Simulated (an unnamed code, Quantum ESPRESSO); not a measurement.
# H-CC-Cl chair, 1 layer: response to a perpendicular field, part 2 of 6

Wanted: polarisability and gap of H-CC-Cl chair, 1 layer against a perpendicular field.

Quantum ESPRESSO 7.5; plane-wave DFT, PBEsol, GBRV ultrasoft pseudopotentials; geometry and cross-check by the unnamed code with PAW datasets.

So far: The structure; Geometry from the unnamed code.

## (3) Self-consistent run: no field

The zero-field run is the reference. tefield and dipfield are on already, so that all runs share k-points and boundary.

Level of this step: plane-wave DFT, PBEsol, GBRV ultrasoft pseudopotentials (Quantum ESPRESSO 7.5).

f0.in reads:

```
&control
  prefix = 'f0'
  outdir = './out'
  pseudo_dir = './pseudo'
  calculation = 'scf'
  tprnfor = .true.
  tefield = .true.
  dipfield = .true.
/
&system
  ibrav = 0
  nat = 4
  ntyp = 3
  ecutwfc = 40
  ecutrho = 200
  occupations = 'smearing'
  smearing = 'fd'
  degauss = 0.004
  edir = 3
  emaxpos = 0.97
  eopreg = 0.04
  eamp = 0.0
/
&electrons
  conv_thr = 1e-09
  mixing_beta = 0.4
  electron_maxstep = 120
  mixing_mode = 'plain'
/
ATOMIC_SPECIES
  Cl  35.4500  cl_pbesol_v1.4.uspp.F.UPF
  C   12.0110  c_pbesol_v1.2.uspp.F.UPF
  H   1.0080  h_pbesol_v1.4.uspp.F.UPF
CELL_PARAMETERS angstrom
  2.75987401015420 0.00000000000000 -0.00000000000000
  -1.37993700507710 2.39012100403797 0.00000000000000
  -0.00000000000000 0.00000000000000 20.35666666670000
ATOMIC_POSITIONS crystal
  Cl  0.666666666667 0.333333333333 0.418637762869
  C   0.666666666667 0.333333333333 0.505259625572
  C   0.333333333333 0.666666666667 0.528341285291
  H   0.333333333333 0.666666666667 0.582639335169
K_POINTS automatic
  12 12 1 0 0 0
```

Command:

```sh
> OMP_NUM_THREADS=1 mpirun -n 2 pw.x -nk 2 -in f0.in > f0.out
```

What it wrote:

```text
Program PWSCF v.7.5 starts
[citation notice left out]

     Parallel version (MPI & OpenMP), running on       2 processor cores
     Number of MPI processes:                 2
     Threads/MPI process:                     1

     MPI processes distributed on     1 nodes
[...]
Current dimensions of program PWSCF are:
     Max number of different atomic species (ntypx) = 10
     Max number of k-points (npk) =  40000
     Max angular momentum in pseudopotentials (lmaxx) =  4
     Presently no symmetry can be used with electric field

     K-points division:     npool     =       2
     Subspace diagonalization in iterative solution of the eigenvalue problem:
     a serial algorithm will be used

     G-vector sticks info
     --------------------
     sticks:   dense  smooth     PW     G-vecs:    dense   smooth      PW
     Sum         379     301    109                43331    31079    6573

     Using Slab Decomposition

     bravais-lattice index     =            0
     lattice parameter (alat)  =       5.2154  a.u.
     unit-cell volume          =     906.1757 (a.u.)^3
     number of atoms/cell      =            4
     number of atomic types    =            3
     number of electrons       =        16.00
     number of Kohn-Sham states=           12
     kinetic-energy cutoff     =      40.0000  Ry
     charge density cutoff     =     200.0000  Ry
     scf convergence threshold =      1.0E-09
     mixing beta               =       0.4000
     number of iterations used =            8  plain     mixing
     Exchange-correlation= SLA  PW   PSX  PSC
                           (   1   4  10   8   0   0   0)

     celldm(1)=   5.215406  celldm(2)=   0.000000  celldm(3)=   0.000000
     celldm(4)=   0.000000  celldm(5)=   0.000000  celldm(6)=   0.000000

     crystal axes: (cart. coord. in units of alat)
               a(1) = (   1.000000   0.000000  -0.000000 )
               a(2) = (  -0.500000   0.866025   0.000000 )
               a(3) = (  -0.000000   0.000000   7.375941 )

     reciprocal axes: (cart. coord. in units 2 pi/alat)
               b(1) = (  1.000000  0.577350  0.000000 )
               b(2) = ( -0.000000  1.154701 -0.000000 )
               b(3) = (  0.000000  0.000000  0.135576 )

     PseudoPot. # 1 for Cl read from file:
     ./pseudo/cl_pbesol_v1.4.uspp.F.UPF
     Pseudo is Ultrasoft + core correction, Zval =  7.0
     Generated by new atomic code, or converted to UPF format
     Using radial grid of  909 points,  6 beta functions with:
                l(1) =   0
                l(2) =   0
                l(3) =   1
                l(4) =   1
                l(5) =   2
                l(6) =   2
     Q(r) pseudized with  8 coefficients,  rinner =    1.300   1.300   1.300
                                                       1.300   1.300

     PseudoPot. # 2 for C  read from file:
     ./pseudo/c_pbesol_v1.2.uspp.F.UPF
     Pseudo is Ultrasoft + core correction, Zval =  4.0
     Generated by new atomic code, or converted to UPF format
     Using radial grid of  721 points,  4 beta functions with:
                l(1) =   0
                l(2) =   0
                l(3) =   1
                l(4) =   1
     Q(r) pseudized with  8 coefficients,  rinner =    1.100   1.100   1.100

     PseudoPot. # 3 for H  read from file:
     ./pseudo/h_pbesol_v1.4.uspp.F.UPF
     Pseudo is Ultrasoft, Zval =  1.0
     Generated by new atomic code, or converted to UPF format
     Using radial grid of  615 points,  2 beta functions with:
                l(1) =   0
                l(2) =   0
     Q(r) pseudized with  8 coefficients,  rinner =    0.700

     atomic species   valence    mass     pseudopotential
     Cl                7.00    35.45000     Cl( 1.00)
     C                 4.00    12.01100     C ( 1.00)
     H                 1.00     1.00800     H ( 1.00)

     No symmetry found

   Cartesian axes

     site n.     atom                  positions (alat units)
         1        Cl     tau(   1) = (   0.5000000   0.2886751   3.0878473  )
         2        C      tau(   2) = (   0.5000000   0.2886751   3.7267650  )
         3        C      tau(   3) = (  -0.0000000   0.5773503   3.8970139  )
         4        H      tau(   4) = (  -0.0000000   0.5773503   4.2975131  )

     number of k points=    74  Fermi-Dirac smearing, width (Ry)=  0.0040
                       cart. coord. in units 2pi/alat
        k(    1) = (   0.0000000   0.0000000   0.0000000), wk =   0.0138889
        k(    2) = (   0.0000000   0.0962250   0.0000000), wk =   0.0277778
        k(    3) = (   0.0000000   0.1924501   0.0000000), wk =   0.0277778
        k(    4) = (   0.0000000   0.2886751   0.0000000), wk =   0.0277778
        k(    5) = (   0.0000000   0.3849002   0.0000000), wk =   0.0277778
        k(    6) = (   0.0000000   0.4811252   0.0000000), wk =   0.0277778
        k(    7) = (   0.0000000  -0.5773503   0.0000000), wk =   0.0138889
        k(    8) = (   0.0833333   0.0481125   0.0000000), wk =   0.0277778
        k(    9) = (   0.0833333   0.1443376   0.0000000), wk =   0.0277778
        k(   10) = (   0.0833333   0.2405626   0.0000000), wk =   0.0277778
[...]
k(   74) = (  -0.5000000  -0.8660254   0.0000000), wk =   0.0138889

     Dense  grid:    43331 G-vectors     FFT dimensions: (  24,  24, 180)

     Smooth grid:    31079 G-vectors     FFT dimensions: (  24,  24, 160)

     Initial potential from superposition of free atoms

     starting charge      15.9999, renormalised to      16.0000

     negative rho (up, down):  1.469E-02 0.000E+00

     Adding external electric field

     Computed dipole along edir(3) :
        Dipole                0.0001 Ry au,          0.0004 Debye
        Dipole field          0.0000 Ry au,

        Potential amp.       -0.0001 Ry
        Total length         36.9298 bohr

     Starting wfcs are   13 randomized atomic wfcs

     Self-consistent Calculation

     iteration #  1     ecut=    40.00 Ry     beta= 0.40
     Davidson diagonalization with overlap
     ethr =  1.00E-02,  avg # of iterations =  4.2

     negative rho (up, down):  1.467E-02 0.000E+00

     Adding external electric field

     Computed dipole along edir(3) :
        Dipole                0.0535 Ry au,          0.1359 Debye
        Dipole field          0.0007 Ry au,

        Potential amp.       -0.0548 Ry
        Total length         36.9298 bohr

     total energy              =     -57.18620466 Ry
     estimated scf accuracy    <       0.20324743 Ry

     iteration #  2     ecut=    40.00 Ry     beta= 0.40
[...]
negative rho (up, down):  1.460E-02 0.000E+00

[...]
Dipole                0.2243 Ry au,          0.5702 Debye
[...]
total energy              =     -57.19190459 Ry
     estimated scf accuracy    <       0.03979823 Ry

     iteration #  3     ecut=    40.00 Ry     beta= 0.40
[...]
negative rho (up, down):  1.446E-02 0.000E+00

[...]
Dipole                0.0900 Ry au,          0.2289 Debye
[...]
total energy              =     -57.18952016 Ry
     estimated scf accuracy    <       0.03845468 Ry

     iteration #  4     ecut=    40.00 Ry     beta= 0.40
[...]
negative rho (up, down):  1.432E-02 0.000E+00

[...]
Dipole                0.1261 Ry au,          0.3206 Debye
[...]
total energy              =     -57.19552153 Ry
     estimated scf accuracy    <       0.00449156 Ry

     iteration #  5     ecut=    40.00 Ry     beta= 0.40
[...]
negative rho (up, down):  1.424E-02 0.000E+00

[...]
Dipole                0.1424 Ry au,          0.3618 Debye
[...]
total energy              =     -57.19576111 Ry
     estimated scf accuracy    <       0.00034376 Ry

     iteration #  6     ecut=    40.00 Ry     beta= 0.40
[...]
c_bands:  1 eigenvalues not converged
[...]
negative rho (up, down):  1.423E-02 0.000E+00

[...]
Dipole                0.1432 Ry au,          0.3640 Debye
[...]
total energy              =     -57.19582795 Ry
     estimated scf accuracy    <       0.00002412 Ry

     iteration #  7     ecut=    40.00 Ry     beta= 0.40
[...]
negative rho (up, down):  1.423E-02 0.000E+00

[...]
Dipole                0.1434 Ry au,          0.3644 Debye
[...]
total energy              =     -57.19583759 Ry
     estimated scf accuracy    <       0.00000125 Ry

     iteration #  8     ecut=    40.00 Ry     beta= 0.40
[...]
negative rho (up, down):  1.422E-02 0.000E+00

[...]
Dipole                0.1436 Ry au,          0.3650 Debye
[...]
total energy              =     -57.19583805 Ry
     estimated scf accuracy    <       0.00000017 Ry

     iteration #  9     ecut=    40.00 Ry     beta= 0.40
[...]
negative rho (up, down):  1.422E-02 0.000E+00

[...]
Dipole                0.1438 Ry au,          0.3654 Debye
[...]
total energy              =     -57.19583808 Ry
     estimated scf accuracy    <       0.00000004 Ry

     iteration # 10     ecut=    40.00 Ry     beta= 0.40
[...]
negative rho (up, down):  1.422E-02 0.000E+00

[...]
Dipole                0.1438 Ry au,          0.3655 Debye
[...]
total energy              =     -57.19583809 Ry
     estimated scf accuracy    <          3.3E-09 Ry

     iteration # 11     ecut=    40.00 Ry     beta= 0.40
[...]
negative rho (up, down):  1.422E-02 0.000E+00

[...]
Dipole                0.1438 Ry au,          0.3655 Debye
[...]
total energy              =     -57.19583809 Ry
     estimated scf accuracy    <          1.1E-09 Ry

     iteration # 12     ecut=    40.00 Ry     beta= 0.40
[...]
negative rho (up, down):  1.423E-02 0.000E+00

[...]
Dipole                0.1438 Ry au,          0.3656 Debye
[...]
End of self-consistent calculation

          k = 0.0000 0.0000 0.0000 (  3845 PWs)   bands (ev):

   -20.0181 -16.7023 -10.5245  -5.4814  -3.6763  -3.6763   0.5677   0.5677
     1.1430   2.2554   2.8153   3.6661

          k = 0.0000 0.0962 0.0000 (  3853 PWs)   bands (ev):

   -19.8902 -16.5827 -10.4233  -5.4701  -4.3672  -3.9186  -0.0533   0.4555
     1.3082   2.4319   2.9465   3.9513

          k = 0.0000 0.1925 0.0000 (  3891 PWs)   bands (ev):

   -19.5135 -16.2329 -10.1464  -6.0139  -5.3654  -4.4902  -1.4392   0.1401
     1.7930   2.8431   3.1705   3.9248

          k = 0.0000 0.2887 0.0000 (  3867 PWs)   bands (ev):

   -18.9136 -15.6854  -9.8498  -7.6458  -5.5146  -5.1308  -2.9526  -0.2738
     2.5244   2.8545   3.7871   4.1444

          k = 0.0000 0.3849 0.0000 (  3871 PWs)   bands (ev):

   -18.1551 -15.0140 -10.3207  -8.3913  -5.9516  -5.6690  -4.1322  -0.6559
     2.6304   3.6179   3.9780   5.1976

          k = 0.0000 0.4811 0.0000 (  3887 PWs)   bands (ev):

   -17.4054 -14.3744 -11.4984  -8.2765  -6.4106  -6.0179  -4.8688  -0.9161
     2.7465   3.6530   4.9780   6.5177

[...]
the Fermi energy is     0.8762 ev

!    total energy              =     -57.19583810 Ry
     estimated scf accuracy    <          2.3E-10 Ry
     smearing contrib. (-TS)   =      -0.00000733 Ry
     internal energy E=F+TS    =     -57.19583077 Ry

     The total energy is F=E-TS. E is the sum of the following terms:
     one-electron contribution =    -547.63811466 Ry
     hartree contribution      =     277.63834350 Ry
     xc contribution           =     -17.16770613 Ry
     ewald contribution        =     229.97135960 Ry
     electric field correction =       0.00028691 Ry

     convergence has been achieved in  12 iterations

     negative rho (up, down):  1.423E-02 0.000E+00

     Forces acting on atoms (cartesian axes, Ry/au):

     atom    1 type  1   force =     0.00000000   -0.00000003    0.00968779
     atom    2 type  2   force =     0.00000001    0.00000000   -0.00258727
     atom    3 type  2   force =    -0.00000001   -0.00000000   -0.01710813
     atom    4 type  3   force =    -0.00000001    0.00000002    0.01000761

     Total force =     0.022212     Total SCF correction =     0.000056

[...]
=------------------------------------------------------------------------------=
   JOB DONE.
=------------------------------------------------------------------------------=
[key lines of the parts left out:]
Dipole field          0.0020 Ry au,
```

Hardware: 2 MPI ranks of Arm Neoverse V2, shared host.

This step gave:

- free energy: -778.1890 eV
- Fermi energy: 0.8762 eV
- dipole along the normal: 0.07612 e·Å
- valence top, on the run's zero: 0.5677 eV
- conduction bottom, on the run's zero: 1.143 eV
- gap by band count: 0.5753 eV

The run needed 12 iterations to bring the estimated error under 1e-09 Ry; the largest force on any atom, held or free, is 0.44 eV/Å.

## (4) Potential by pp.x

plot_num = 11 writes the bare and Hartree potential. It leaves out exchange and correlation, which fade slowly, so it flattens close to the surface.

f0.pot.in reads:

```
&inputpp
  prefix = 'f0'
  outdir = './out'
  filplot = 'f0.pot.dat'
  plot_num = 11
/
```

Command:

```sh
> OMP_NUM_THREADS=1 mpirun -n 2 pp.x -in f0.pot.in > f0.pot.out
```

Numbers from this step:

```
slope of the potential above                                          : 1.07e-4 eV/Å
upper vacuum line continued to the top atoms, over the valence top    : 1.453 eV
slope of the potential below                                          : -7.62e-6 eV/Å
lower vacuum line continued to the bottom atoms, over the valence top : 3.542 eV
vacuum level at the upper face over the valence top of the mesh       : 1.454 eV
vacuum level at the lower face over the valence top of the mesh       : 3.542 eV
```

The vacuum is flat to 0.1 meV/Å, so its level is well defined. Inside the slab the curve depends on the local part of the pseudopotentials; only the vacuum level has a meaning of its own.

(Continued in part 3 of 6.)

[Logs are printed without paths, hosts, clocks, repeated set-up lines and the standing remarks that a program may print on its own settings, such as how far it seeks lower states.]

[Hosts, paths, dates, database ids (printed as entryN), source tags and the programs' standing remarks are cut or masked in the printed files.]

[Maps of the electrostatic potential energy from the unnamed code leave out the sawtooth potential of an applied field or a dipole correction, so their vacuum need not be flat; planar profiles and work functions include it.]
